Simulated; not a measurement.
# Single run: ThN

The input file (plane waves):

```yaml
crystal:
  lattice:
    - [0.0, 2.572896, 2.572896]
    - [2.572896, 0.0, 2.572896]
    - [2.572896, 2.572896, 0.0]
  atoms:
    - { symbol: Th, position: [0.0, 0.0, 0.0] }
    - { symbol: "N", position: [0.5, 0.5, 0.5] }
  symmetry: { tolerance: 0.0003 }
kpoints:
  mp_grid: { grid: [6, 6, 6], shift: [0, 0, 0] }
magnetization:
  spin_polarized: false
scf:
  occupations: { method: fermi_dirac }
  algorithm: density_mixing
hamiltonian:
  pseudopotentials: { kind: paw }
  xc: lda
basis:
  ecutwfc: 500
output:
  forces: true
  stress: true
  eigenvalues: true
accuracy: high
```

Launch command:

```bash
dft run input.yaml --threads 1 --pin off --max-ram 2560MiB --backend cpu --events-out ev --progress --plain --runs-dir out
```

Origin of the cell: a known structure type with other elements, at an estimated volume, so it need not be a known compound.

The smearing width isn't typed, so it takes its default of 0.1 eV.

Output (shortened):

```
SCF iter   1: F=—  HF=-13249.716613 eV  Δρ=7.21e-3  dr2=2.12e-2
SCF iter   2: F=—  HF=-13249.713730 eV  Δρ=2.49e-3  dr2=6.19e-4
SCF iter   3: F=—  HF=-13249.713603 eV  Δρ=1.01e-3  dr2=1.12e-4
SCF iter   4: F=—  HF=-13249.713597 eV  Δρ=1.41e-4  dr2=4.14e-6
SCF iter   5: F=—  HF=-13249.713600 eV  Δρ=1.19e-5  dr2=2.72e-8
SCF iter   6: F=-13249.713600 eV  HF=-13249.713600 eV  Δρ=1.68e-6  dr2=1.05e-9
SCF iter   7: F=-13249.713600 eV  HF=-13249.713600 eV  Δρ=2.17e-7  dr2=8.61e-12
SCF 1 converged in 7 iterations: F = -13249.713600 eV  dr2 = 8.61e-12
SCF converged after 7 iterations
Free energy (F): -13249.713600 eV
Harris-Foulkes:  -13249.713600 eV  (|F-HF|=2.36e-11)
Internal energy: -13249.698497 eV  (E = F + TS)
E sigma→0 (E₀):  -13249.706048 eV
Entropy (-TS):   -0.015103 eV (-7.551 meV/atom)
Fermi energy:    16.632117 eV
--- Per-component energies (eV) ---
  E_band       = 54.856054
  E_kinetic    = 357.473552
  E_local      = -401.788253  (includes V_loc(G=0)·N_el)
  E_nonlocal   = 208.563247
  E_hartree    = 107.996409
  E_xc         = -447.541194
  E_vxc        = -257.125525  (∫ρ·V_xc dr)
  E_paw        = -11807.624011  (= ΣΔE_a)
  E_vpaw       = -68.259827  (= ΣTr[D̂ρ^β])
  E_aug_tail   = 0.000016  (compensation charges beyond the density's cutoff)
  E_ewald      = -1267.099186
  E_core_change = 0.320923  (= ΣΔE_core)
  E_smearing   = -0.015103  (= −TS)
  Σ components = -13249.713600   (vs F -13249.713600, Δ=0.00e0)
--- Forces (eV/Å), atoms counted from 1 ---
  atom   1  Th    -0.000000     0.000000     0.000000
  atom   2  N      0.000000    -0.000000    -0.000000
  max |Σ_I F_I| component: 0.0 eV/Å
--- Stress (GPa, compression-positive) ---
       -5.553154       0.000000       0.000000
        0.000000      -5.553154      -0.000000
        0.000000       0.000000      -5.553154
  P = ⅓ Tr σ = -5.5532 GPa (-55.532 kbar)
```

Caveats: no moments, though an odd count or open d shells may carry them; no spin-orbit coupling, though heavy elements are present; the k mesh is coarse if the cell is a metal.

The run took 0.67 s on 1 thread of Intel(R) Xeon(R) 6975P-C (Granite Rapids) (shared host), peak memory 0.39 GiB, from the program's own first density.
